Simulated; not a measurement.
Method: DFT PBE, scalar-relativistic, plane waves, PAW. All cells share a 420 eV cutoff and Γ-centred k meshes spaced at most about 0.3 Å⁻¹ (about 0.25 or finer for metals, 2π included). No spin polarisation.

All energies are static (0 K, no zero-point motion).

Two relaxed structures of YAlSe3:

A.

```xyz
5
Lattice="5.4929 0.0000 0.0000 0.0000 5.4929 0.0000 0.0000 0.0000 5.4929" Properties=species:S:1:pos:R:3 pbc="T T T"
Y     2.7464    2.7464    2.7464
Al    0.0000    0.0000    0.0000
Se    2.7464    0.0000    2.7464
Se    0.0000    2.7464    2.7464
Se    2.7464    2.7464    0.0000
```

B.

```xyz
5
Lattice="3.7285 0.0000 0.0000 0.0000 3.7285 0.0000 0.0000 0.0000 10.0584" Properties=species:S:1:pos:R:3 pbc="T T T"
Y     1.8643    1.8643    0.0000
Al    1.8643    1.8643    5.0292
Se    1.8643    1.8643    2.5809
Se    1.8643    1.8643    7.4775
Se    0.0000    0.0000    5.0292
```

**Question.** Which would you expect to be lower, and how large is the difference?

**Answer.** A is lower, by 52 meV/atom. A has the cubic perovskite type, space group Pm-3m (No. 221), 33.1 Å³/atom and no gap on its mesh; B has space group P4/mmm (No. 123), 28.0 Å³/atom and no gap. Counting Se atoms around Al and Y (those within 1.25 times the shortest such distance or 1.15 times the sum of covalent radii; the shortest distance is added where it is long for a bond), A has Y 6, Al 12 from 3.9 Å and B has Y 2, Al 6. The lower one is the more open, so pressure narrows the difference. In A, Y is surrounded by 6 Se at 2.75 Å; Al is surrounded by 12 Se at 3.88 Å (long contacts); Se has 2 Y at 2.75 Å, 4 Al at 3.88 Å and 8 Se at 3.88 Å. In B, around Y lie 2 Se at 2.58 Å; Al is surrounded by 2 Se at 2.45 Å and 4 Se at 2.64 Å; Se on a site of symmetry 4mm is surrounded by 1 Al at 2.45 Å and 1 Y at 2.58 Å; 1 more site not described. Both come from invented guesses. The lowest form computed isn't among them: it has the cubic perovskite type, space group Pm-3m (No. 221), 23.4 Å³/atom and lies 0.46 eV/atom below the best shown.

The zero gap of Pm-3m, P4/mmm may come from the functional, which often closes small gaps. Cells relaxed within their symmetry can be saddle points. Some candidate types were left out of the draw beforehand, so a known form may be missing.
